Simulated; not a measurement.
# LuPO4 — field gradients at the nuclei

The cell is a structure deposited in the COD (listed for 573 K), its atoms then relaxed with PBE in this cell.

```cif
data_LuPO4
_symmetry_space_group_name_H-M 'I4_1/amd:1'
_symmetry_Int_Tables_number 141
_cell_length_a 6.7989
_cell_length_b 6.7989
_cell_length_c 5.9664
_cell_angle_alpha 90.000
_cell_angle_beta 90.000
_cell_angle_gamma 90.000
loop_
_atom_site_label
_atom_site_type_symbol
_atom_site_symmetry_multiplicity
_atom_site_Wyckoff_symbol
_atom_site_fract_x
_atom_site_fract_y
_atom_site_fract_z
Lu Lu 4 a 0.0000 0.5000 0.2500
P P 4 b 0.0000 0.0000 0.5000
O O 16 h 0.0000 0.1775 0.3371
```

One atom of each set is listed; the run and its k-mesh use a cell of 12 atoms with edges of 5.66, 5.66, 5.66 Å.

Method: Kohn–Sham DFT, r2SCAN, plane waves and PAW, scalar-relativistic, 500 eV cutoff, Γ-centred 5×5×5 k-points, Fermi–Dirac smearing 0.02 eV.

V_zz is the principal component of the electric field gradient with the largest magnitude, η = (V_xx − V_yy)/V_zz and C_Q = eQV_zz/h.

¹⁷⁶Lu: I = 7, Q = 4970 mb; ¹⁷O: I = 5/2, Q = -25.58 mb. Quadrupole moments are those of Pyykkö's year-2017 table.

(1) What field gradients does the calculation give at each kind of site?

Results:

(1) 

| site | atoms | first shell | V_xx, V_yy, V_zz (10²¹ V/m²) | η | C_Q (MHz) |
| --- | --- | --- | --- | --- | --- |
| Lu | 2 | 8 O at 2.25–2.35 Å | 1.22, 1.22, -2.44 | 0.00 | -294 |
| P | 2 | 4 O at 1.55 Å | 0.40, 0.40, -0.80 | 0.00 | – |
| O | 8 | 1 P at 1.55 Å, 2 Lu at 2.25–2.35 Å | -3.85, -5.56, 9.41 | 0.18 | -5.82 |

An axis of threefold or higher order runs through Lu and P, so V_zz lies along it and η is zero. At O V_zz points along its shortest bond, to P (within 4°).

P has no stable isotope with a ground-state quadrupole moment in the table, so no C_Q is given.

The largest force is 0.5 eV/Å, so the atoms aren't at the calculated equilibrium and relaxing them would move these values. Without spin–orbit coupling the gradients at and beside Lu can be off by some per cent, at some sites by more.

The run took 33 s of wall time (33 s of CPU time) and 0.88 GiB at its peak, on 1 thread of Arm Neoverse V2 (aarch64; 8 cores open to the job, memory cap 2.5 GiB, no GPU), a shared host with a load of 0.5 a core.
